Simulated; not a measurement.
# TlSbS2: the cell at several levels of theory, part 2 of 2

The system is TlSbS2 as one 4-atom ordering (P4/mmm) on the rocksalt lattice, a generated structure that needn't be the ground state.

Plane waves. Earlier steps stand in the parts before.

### 3 r2SCAN: cell and atoms

Start: the result of step 2.

Input file input.yaml:

```yaml
crystal:
  lattice:
    - [4.1167644924, 0.0, 0.0]
    - [0.0, 4.1167644924, 0.0]
    - [0.0, 0.0, 5.8290876536]
  atoms:
    - { symbol: Tl, position: [0.0, 0.0, 0.0] }
    - { symbol: S, position: [0.0, 0.0, 0.5] }
    - { symbol: Sb, position: [0.5, 0.5, 0.5] }
    - { symbol: S, position: [0.5, 0.5, 0.0] }
kpoints:
  mp_grid: { grid: [6, 6, 4] }
hamiltonian:
  xc: r2scan
scf:
  occupations: { method: fermi_dirac, width: 0.02 }
relax:
  f_tol: 0.005
  cell: {}
```

The run is started by

```bash
> dft run input.yaml --threads 2 --pin off --max-ram 2211MiB --backend cpu --events-out ev --progress --plain --runs-dir out
```

Output:

```text
Warning: RAYON_NUM_THREADS=2 ignored (pool sized by the plan → 2); use --threads N
Engine: dft, aarch64-unknown-linux-gnu
Pseudopotentials: kind: paw
Pseudopotential: Tl, paw, valence charge 13, recommended cutoff 500 eV (meta_gga), Tl.paw
Pseudopotential: S, paw, valence charge 6, recommended cutoff 500 eV (meta_gga), S.paw
Pseudopotential: Sb, paw, valence charge 15, recommended cutoff 500 eV (meta_gga), Sb.paw
Functional definition: r2SCAN
  parameter k0 = 0.174
  parameter k1 = 0.065
  parameter a1 = 4.9479
  exchange = r2scan_x(k0 = k0, k1 = k1, a1 = a1)
  correlation = r2scan_c
Crystal: 4 atoms, lattice volume = 98.790 Å³
Basis set: ecut = 500 eV, 2477 PW (Γ), exchange–correlation on 128×128×180 points (64 copies of the dense FFT grid, shifted against one another)
Bands: 24, of which v1, the nominal top of the filled ones, is band 20 counted from 1 (19 counted from 0)
Symmetry: 16 space group operations
Space group: P4/mmm (ITA 123), of the structure as read, at distance tolerance 4.6e-5 Å
k-points: 30 of 144
Non-local potential: Tl, projectors of the file, l = 0: 2, l = 1: 2, l = 2: 2, l = 3: 1
Non-local potential: S, projectors of the file, l = 0: 2, l = 1: 2, l = 2: 2
Non-local potential: Sb, projectors of the file, l = 0: 2, l = 1: 2, l = 2: 2, l = 3: 2
PAW form: soft (Blöchl's): semilocal exchange-correlation on the pseudo side does not see the compensation charge
PAW frozen core: Tl, regenerated for the run's functional (the file was generated under x = pbe(κ = 0.804, μ = 0.2195149727645171), c = pbe(β = 0.06672455060314922))
PAW frozen core: S, regenerated for the run's functional (the file was generated under x = pbe(κ = 0.804, μ = 0.2195149727645171), c = pbe(β = 0.06672455060314922))
PAW frozen core: Sb, regenerated for the run's functional (the file was generated under x = pbe(κ = 0.804, μ = 0.2195149727645171), c = pbe(β = 0.06672455060314922))
PAW one-centre angular grid: Tl, 590 points (default); XC on 160 Gauss nodes
PAW one-centre angular grid: S, 302 points (default); XC on 160 Gauss nodes
PAW one-centre angular grid: Sb, 590 points (default); XC on 160 Gauss nodes
Initial density: superposition of atomic densities (neutral atoms: chi_scale 0, normalization atom), corrected by the library's trained network
Initial wavefunctions: pseudopotential atomic-orbital guess
Functional: x = r2scan, c = r2scan; τ floored in thin density (d = 2e-4 eV/Å³)
SCF iter   1: F=—  HF=-19769.942958 eV  |F-HF|=—  |Δ(HF+E_count)|=         —  Δρ=7.79e-3  dr2=5.28e-2  dr2_τ=1.06e-2  ethr=1.77e-3  ⟨swp⟩=7.1  Hψ=3731  notcnv=0
preconditioner: auto → Kerker (q_TF=auto, 2.347 Å⁻¹)  [metal: Δε(μ)=0.017 eV  Ē_g=10.370 eV  σ=0.020 eV  W_gap=0.20  n_scr=20 (ndim 8)  ℏωp=20.5 eV  f_vac=0.000  D(μ)=2.55/eV (n_scr^D=20)]
SCF iter   2: F=—  HF=-19769.949787 eV  |F-HF|=—  |Δ(HF+E_count)|=   6.83e-3  Δρ=3.63e-3  dr2=1.04e-2  dr2_τ=6.13e-4  ethr=1.32e-4  ⟨swp⟩=3.0  Hψ=1480  notcnv=0
SCF iter   3: F=—  HF=-19769.947964 eV  |F-HF|=—  |Δ(HF+E_count)|=   1.82e-3  Δρ=9.54e-4  dr2=1.10e-3  dr2_τ=2.68e-5  ethr=2.60e-5  ⟨swp⟩=2.0  Hψ=1229  notcnv=0
SCF iter   4: F=—  HF=-19769.947994 eV  |F-HF|=—  |Δ(HF+E_count)|=   2.98e-5  Δρ=3.06e-4  dr2=1.54e-4  dr2_τ=7.76e-6  ethr=2.76e-6  ⟨swp⟩=2.1  Hψ=947  notcnv=0
SCF iter   5: F=—  HF=-19769.948000 eV  |F-HF|=—  |Δ(HF+E_count)|=   6.07e-6  Δρ=1.04e-4  dr2=1.58e-5  dr2_τ=6.55e-7  ethr=3.86e-7  ⟨swp⟩=2.5  Hψ=1078  notcnv=0
SCF iter   6: F=—  HF=-19769.948002 eV  |F-HF|=—  |Δ(HF+E_count)|=   1.87e-6  Δρ=2.62e-5  dr2=9.97e-7  dr2_τ=6.05e-8  ethr=3.96e-8  ⟨swp⟩=2.2  Hψ=1200  notcnv=0
SCF iter   7: F=—  HF=-19769.948002 eV  |F-HF|=—  |Δ(HF+E_count)|=   3.96e-7  Δρ=9.12e-6  dr2=1.66e-7  dr2_τ=1.17e-8  ethr=2.49e-9  ⟨swp⟩=2.0  Hψ=1144  notcnv=0
SCF iter   8: F=-19769.948002 eV  HF=-19769.948002 eV  |F-HF|=7.42e-10  |Δ(HF+E_count)|=   1.64e-8  Δρ=2.59e-6  dr2=6.80e-9  dr2_τ=3.79e-10  ethr=2.50e-10  ⟨swp⟩=4.0  Hψ=2483  notcnv=0
SCF 1 converged in 8 iterations: F = -19769.948002 eV  dr2 = 6.80e-9
relax step   1: F+E_penalty+E_count = -19769.94800242 eV  Δ(F+E_penalty+E_count) = +0.000e0 eV  max|allowed force component| = 2.288e-29 eV/Å  Δτ_max = 0.0000 Å  P = -1.209 GPa  Ω = 98.790 Å³  (8 SCF iters, dr2 threshold 1.00e-7 eV, accepted)
Crystal: 4 atoms, lattice volume = 95.330 Å³
Initial density: handed on by an earlier stage of this run
Initial wavefunctions: those handed on with the density
iter 1 solved again at ethr=5.95e-6 eV; its pass at ethr=3.10e-3 eV (dr2=2.38e-3 eV) is discarded
SCF iter   1: F=—  HF=-19769.906740 eV  |F-HF|=—  |Δ(HF+E_count)|=         —  Δρ=1.14e-3  dr2=2.35e-3  dr2_τ=1.54e-2  ethr=5.95e-6  ⟨swp⟩=2.0  Hψ=4329  notcnv=0
preconditioner: auto → Kerker (q_TF=auto, 2.361 Å⁻¹)  [metal: Δε(μ)=0.013 eV  Ē_g=10.514 eV  σ=0.020 eV  W_gap=0.16  n_scr=20 (ndim 8)  ℏωp=20.8 eV  f_vac=0.000  D(μ)=2.76/eV (n_scr^D=20)]
SCF iter   2: F=—  HF=-19769.952053 eV  |F-HF|=—  |Δ(HF+E_count)|=   4.53e-2  Δρ=7.17e-4  dr2=7.84e-4  dr2_τ=4.07e-5  ethr=5.86e-6  ⟨swp⟩=3.3  Hψ=1563  notcnv=0
SCF iter   3: F=—  HF=-19769.951983 eV  |F-HF|=—  |Δ(HF+E_count)|=   7.03e-5  Δρ=4.44e-4  dr2=2.93e-4  dr2_τ=3.45e-6  ethr=1.96e-6  ⟨swp⟩=1.1  Hψ=723  notcnv=0
SCF iter   4: F=—  HF=-19769.951975 eV  |F-HF|=—  |Δ(HF+E_count)|=   8.12e-6  Δρ=1.47e-4  dr2=3.26e-5  dr2_τ=1.23e-6  ethr=7.33e-7  ⟨swp⟩=2.8  Hψ=1156  notcnv=0
SCF iter   5: F=—  HF=-19769.951979 eV  |F-HF|=—  |Δ(HF+E_count)|=   3.69e-6  Δρ=9.13e-5  dr2=9.00e-6  dr2_τ=2.35e-7  ethr=8.16e-8  ⟨swp⟩=2.8  Hψ=1334  notcnv=0
SCF iter   6: F=—  HF=-19769.951978 eV  |F-HF|=—  |Δ(HF+E_count)|=   4.65e-7  Δρ=2.08e-5  dr2=8.09e-7  dr2_τ=3.35e-8  ethr=2.25e-8  ⟨swp⟩=2.5  Hψ=1039  notcnv=0
SCF iter   7: F=-19769.951978 eV  HF=-19769.951978 eV  |F-HF|=1.19e-7  |Δ(HF+E_count)|=   6.93e-9  Δρ=1.33e-5  dr2=2.66e-7  dr2_τ=5.94e-9  ethr=1.00e-9  ⟨swp⟩=4.0  Hψ=2460  notcnv=0
SCF 2 converged in 7 iterations: F = -19769.951978 eV  dr2 = 2.66e-7
relax step   2: F+E_penalty+E_count = -19769.95197810 eV  Δ(F+E_penalty+E_count) = -3.976e-3 eV  max|allowed force component| = 4.684e-30 eV/Å  Δτ_max = 0.0000 Å  P = +0.933 GPa  Ω = 95.330 Å³  energy of the carried Pulay correction = +3.003e-4 eV  (7 SCF iters, dr2 threshold 4.00e-7 eV, accepted)
Crystal: 4 atoms, lattice volume = 96.804 Å³
iter 1 solved again at ethr=1.97e-6 eV; its pass at ethr=3.10e-3 eV (dr2=7.89e-4 eV) is discarded
SCF iter   1: F=—  HF=-19769.947298 eV  |F-HF|=—  |Δ(HF+E_count)|=         —  Δρ=5.34e-4  dr2=5.23e-4  dr2_τ=2.94e-3  ethr=1.97e-6  ⟨swp⟩=2.2  Hψ=4139  notcnv=0
preconditioner: auto → Kerker (q_TF=auto, 2.355 Å⁻¹)  [metal: Δε(μ)=0.056 eV  Ē_g=10.420 eV  σ=0.020 eV  W_gap=0.50  n_scr=20 (ndim 8)  ℏωp=20.7 eV  f_vac=0.000  D(μ)=2.33/eV (n_scr^D=14)]
SCF iter   2: F=—  HF=-19769.955997 eV  |F-HF|=—  |Δ(HF+E_count)|=   8.70e-3  Δρ=3.39e-4  dr2=1.80e-4  dr2_τ=1.07e-5  ethr=1.31e-6  ⟨swp⟩=2.6  Hψ=1417  notcnv=0
SCF iter   3: F=—  HF=-19769.955982 eV  |F-HF|=—  |Δ(HF+E_count)|=   1.54e-5  Δρ=2.13e-4  dr2=6.86e-5  dr2_τ=6.00e-7  ethr=4.50e-7  ⟨swp⟩=1.0  Hψ=721  notcnv=0
SCF iter   4: F=—  HF=-19769.955977 eV  |F-HF|=—  |Δ(HF+E_count)|=   4.31e-6  Δρ=7.27e-5  dr2=8.23e-6  dr2_τ=3.13e-7  ethr=1.72e-7  ⟨swp⟩=2.4  Hψ=1048  notcnv=0
SCF iter   5: F=—  HF=-19769.955978 eV  |F-HF|=—  |Δ(HF+E_count)|=   9.86e-7  Δρ=4.98e-5  dr2=2.86e-6  dr2_τ=7.94e-8  ethr=2.06e-8  ⟨swp⟩=2.7  Hψ=1199  notcnv=0
SCF iter   6: F=-19769.955978 eV  HF=-19769.955978 eV  |F-HF|=7.42e-8  |Δ(HF+E_count)|=   2.43e-7  Δρ=1.02e-5  dr2=1.82e-7  dr2_τ=7.04e-9  ethr=1.00e-9  ⟨swp⟩=3.4  Hψ=2900  notcnv=0
SCF 3 converged in 6 iterations: F = -19769.955978 eV  dr2 = 1.82e-7
relax step   3: F+E_penalty+E_count = -19769.95597811 eV  Δ(F+E_penalty+E_count) = -4.000e-3 eV  max|allowed force component| = 9.447e-29 eV/Å  Δτ_max = 0.0000 Å  P = -0.029 GPa  Ω = 96.804 Å³  energy of the carried Pulay correction = +1.710e-4 eV  (6 SCF iters, dr2 threshold 4.00e-7 eV, accepted)
Basis set: ecut = 500 eV, 2477 PW (Γ), exchange–correlation on 120×120×180 points (64 copies of the dense FFT grid, shifted against one another)
Initial wavefunctions: pseudopotential atomic-orbital guess (no wavefunctions were taken with the density)
iter 1 solved again at ethr=1.01e-7 eV; its pass at ethr=3.10e-3 eV (dr2=4.04e-5 eV) is discarded
SCF iter   1: F=—  HF=-19769.955810 eV  |F-HF|=—  |Δ(HF+E_count)|=         —  Δρ=1.56e-5  dr2=1.94e-7  dr2_τ=1.06e-7  ethr=1.01e-7  ⟨swp⟩=3.6  Hψ=5805  notcnv=0
preconditioner: auto → Kerker (q_TF=auto, 2.355 Å⁻¹)  [metal: Δε(μ)=0.050 eV  Ē_g=10.425 eV  σ=0.020 eV  W_gap=0.47  n_scr=20 (ndim 8)  ℏωp=20.7 eV  f_vac=0.000  D(μ)=2.41/eV (n_scr^D=14)]
SCF iter   2: F=—  HF=-19769.955814 eV  |F-HF|=—  |Δ(HF+E_count)|=   3.73e-6  Δρ=9.10e-6  dr2=7.73e-8  dr2_τ=8.18e-9  ethr=4.86e-10  ⟨swp⟩=2.0  Hψ=1115  notcnv=0
SCF iter   3: F=—  HF=-19769.955814 eV  |F-HF|=—  |Δ(HF+E_count)|=   3.74e-8  Δρ=1.62e-6  dr2=4.81e-9  dr2_τ=1.69e-10  ethr=1.93e-10  ⟨swp⟩=2.0  Hψ=970  notcnv=0
SCF iter   4: F=—  HF=-19769.955814 eV  |F-HF|=—  |Δ(HF+E_count)|=  4.37e-10  Δρ=6.08e-7  dr2=4.06e-10  dr2_τ=3.64e-11  ethr=1.20e-11  ⟨swp⟩=2.6  Hψ=1261  notcnv=0
SCF iter   5: F=-19769.955814 eV  HF=-19769.955814 eV  |F-HF|=7.28e-12  |Δ(HF+E_count)|=  2.58e-10  Δρ=1.42e-7  dr2=1.94e-11  dr2_τ=1.21e-12  ethr=1.00e-12  ⟨swp⟩=3.5  Hψ=3040  notcnv=0
SCF 4 converged in 5 iterations: F = -19769.955814 eV  dr2 = 1.94e-11
relax step   4: F+E_penalty+E_count = -19769.95581359 eV  Δ(F+E_penalty+E_count) = +1.645e-4 eV  max|allowed force component| = 1.476e-28 eV/Å  Δτ_max = 0.0000 Å  P = -0.030 GPa  Ω = 96.804 Å³  stress off target by 3.89e-2 GPa  SCF on the basis re-selected at this cell (its energy is not comparable with the rows above)  (5 SCF iters)
basis re-selected at this cell: Δ(F+E_penalty+E_count) = +1.645e-4 eV, ΔP = -0.001 GPa vs the last step (what re-selecting the basis moved, of the pressure what is left beyond the Pulay correction that the steps carried, after the strain that the cell walked since its last selection, with what the two solves' SCF thresholds leave and, on support functions, any second-order correction that the steps lacked; it is no measure of the basis error at this ecutwfc). The dense FFT grid was sized anew with the basis: this SCF ran on 30×30×45 points, the steps before it on 32×32×45, so part of this shift can come from that change (see relax.cell in the input reference). This SCF's stress stands 3.89e-2 GPa from its target on what of the cell is left free (relax.cell.stress_tol is 5.00e-2 GPa) and its largest allowed force component is 1.48e-28 eV/Å (relax.f_tol is 5.00e-3 eV/Å): within both
SCF converged after 5 iterations
Free energy (F): -19769.955814 eV
Harris-Foulkes:  -19769.955814 eV  (|F-HF|=7.28e-12)
Internal energy: -19769.952938 eV  (E = F + TS)
E sigma→0 (E₀):  -19769.954376 eV
Entropy (-TS):   -0.002876 eV (-0.719 meV/atom)
Fermi energy:    8.712779 eV
--- Per-component energies (eV) ---
  E_band       = -193.335402
  E_kinetic    = 750.888000
  E_local      = -2753.264977  (includes V_loc(G=0)·N_el)
  E_nonlocal   = 736.951691
  E_hartree    = 1142.365755
  E_xc         = -527.672504
  E_vxc        = -446.078458  (∫ρ·V_xc dr)
  E_paw        = -16011.612760  (= ΣΔE_a)
  E_vpaw       = -794.286272  (= ΣTr[D̂ρ^β])
  E_aug_tail   = 0.000020  (compensation charges beyond the density's cutoff)
  E_vtau       = 27.723035  (kinetic-family band-sum trace: ∫τ·v_τ [+ j·A + Jᵃ·Aᵃ] dr)
  E_ewald      = -3108.934427
  E_core_change = 1.326264  (= ΣΔE_core)
  E_smearing   = -0.002876  (= −TS)
  E_closure    = -0.000000  (closes the sum)
  Σ components = -19769.955814   (vs F -19769.955814, Δ=0.00e0)
--- Forces (eV/Å), atoms counted from 1 ---
  atom   1  Tl    -0.00000000     0.00000000     0.00000000
  atom   2  S      0.00000000     0.00000000     0.00000000
  atom   3  Sb     0.00000000    -0.00000000    -0.00000000
  atom   4  S     -0.00000000    -0.00000000    -0.00000000
  max |Σ_I F_I| component: 1.67e-28 eV/Å
--- Stress (GPa, compression-positive) ---
       -0.038906      -0.000000      -0.000000
       -0.000000      -0.038906       0.000000
       -0.000000       0.000000      -0.012815
  P = ⅓ Tr σ = -0.0302 GPa (-0.302 kbar)
--- Relaxed structure (3 steps of the walk, 3 accepted, 1 SCFs on fresh bases) ---
  F+E_penalty+E_count = -19769.95581359 eV   max|allowed force component| = 1.476e-28 eV/Å   (the final SCF, on the basis selected at the relaxed cell)
  cell:  # Å, volume = 96.8038 Å³
    - [4.088334432951496, 3.430222518639911e-34, 0.0]
    - [3.430222518639911e-34, 4.088334432951496, 0.0]
    - [0.0, 0.0, 5.791613186878153]
  atoms:
    - { symbol: Tl, position: [4.2174021840932226e-36, -1.570461205992737e-38, 0.0] }
    - { symbol: S, position: [4.374448304692496e-36, 1.4276920054479427e-39, 0.5] }
    - { symbol: Sb, position: [0.49999999999999994, 0.49999999999999994, 0.5] }
    - { symbol: S, position: [0.49999999999999994, 0.49999999999999994, 0.0] }
```

Run time: 16 s. Hardware: 2 threads of an Arm CPU, shared host; peak memory 0.61 GiB.

Step by step:

```
step  energy change (meV/atom)  largest force (eV/Å)  pressure (GPa)  volume (Å³/atom)
   1                       0.0                0.0000           -1.21            24.697
   2                      -1.0                0.0000            0.93            23.832
   3                      -2.0                0.0000           -0.03            24.201
   4                      -2.0                0.0000           -0.03            24.201
```

The table lists every geometry solved, with passes on a fresh basis, whose energies don't compare exactly with the rows above.

```
                       before   after   change
                a (Å)   4.117   4.088  -0.69 %
                c (Å)   5.829   5.792  -0.64 %
     volume (Å³/atom)  24.697  24.201  -2.01 %
shortest distance (Å)   2.911   2.891  -0.69 %
          space group  P4/mmm  P4/mmm     same
```

### 4 All levels compared

The summary covers parts 1 to 2.

| level | a (Å) | c (Å) | volume (Å³/atom) | space group | SCF geometries |
| --- | --- | --- | --- | --- | --- |
| PBE | 4.117 | 5.829 | 24.697 | P4/mmm | 10 |
| r2SCAN | 4.088 | 5.792 | 24.201 | P4/mmm | 4 |

**Reading.** From the start to the first minimum the volume moved by +45.3 %. The volume runs from r2SCAN (least) to PBE (most), a spread of 2.1 %, or 0.7 % in length if all axes shared it alike.
